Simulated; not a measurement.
Trial structure of Si3GeC4, not yet relaxed:

```cif
data_structure
_symmetry_space_group_name_H-M 'P 1'
_symmetry_Int_Tables_number 1
_cell_length_a 3.4469
_cell_length_b 3.4469
_cell_length_c 11.2862
_cell_angle_alpha 90.000
_cell_angle_beta 90.000
_cell_angle_gamma 120.000
_cell_volume 116.13
loop_
_atom_site_label
_atom_site_type_symbol
_atom_site_fract_x
_atom_site_fract_y
_atom_site_fract_z
_atom_site_occupancy
Si1 Si 0.66667 0.33333 0.93784 1
Si2 Si 0.00000 0.00000 0.68789 1
Si3 Si 0.00000 0.00000 0.18789 1
Ge1 Ge 0.33333 0.66667 0.43784 1
C1 C 0.66667 0.33333 0.74980 1
C2 C 0.33333 0.66667 0.24980 1
C3 C 0.00000 0.00000 0.50046 1
C4 C 0.00000 0.00000 0.00046 1
```

All numbers below come from an electronic-structure code, DFT PBE, scalar-relativistic, plane waves, PAW. Settings: cutoff 420 eV, Γ-centred mesh 6×6×2 on the computed 8-atom cell, Gaussian smearing of 0.10 eV; no spin polarisation.

Energies over the elements count from the elements' standard structures at the same level, with no fitted energy shifts.

Question: What does a single point on this coarse mesh give?

Answer: The pressure is -31.6 GPa (the mean over three directions, positive in compression), the largest force is 0.91 eV/Å, and the energy is +0.44 eV/atom against the elements. The shortest distance is 2.11 Å.

Question: Is it a good guess?

Answer: A rough one: relaxing gains about 0.47 eV/atom in 10 ionic steps and ends at −0.030 eV/atom on the finer mesh. The symmetry stays P3m1 (No. 156). The volume per atom shrinks by 24.8 %, from 14.5 to 10.9 Å³. The shortest distance goes from 2.11 Å (Si–C) to 1.88 Å (Si–C). Conventional cell: a = 3.134 Å, c = 10.264 Å. Around Si on its first site lie 4 C at 1.91–1.92 Å; around Ge lie 4 C at 1.94–2.01 Å; C on its first site has 4 Si at 1.91 Å; 5 more sites not described.

The last run used a 12×12×4 mesh (in the run's order of axes) for its 8-atom cell and Gaussian smearing of 0.02 eV. The reference form of C is held partly by dispersion forces, which this level lacks. The relaxation can't lower the symmetry of the start, and the grade says only how near the guess is to its own end. Symmetry constrained the relaxation, so the result can be a saddle point.

Wall times with 8 atoms in the input, where recorded: PBE single point, 12 s; PBE cell relaxation (2 runs), 1.7 to 2.7 min each. They ran on one thread of Intel Xeon at 2.5 GHz (Skylake/Cascade Lake). Launch command: `dft run input.yaml --threads 1 --pin off --max-ram 2560MiB --backend cpu --events-out ev --progress --plain --runs-dir out`. Each time covers all that its run computed. The hosts were shared, and the program was a development build.
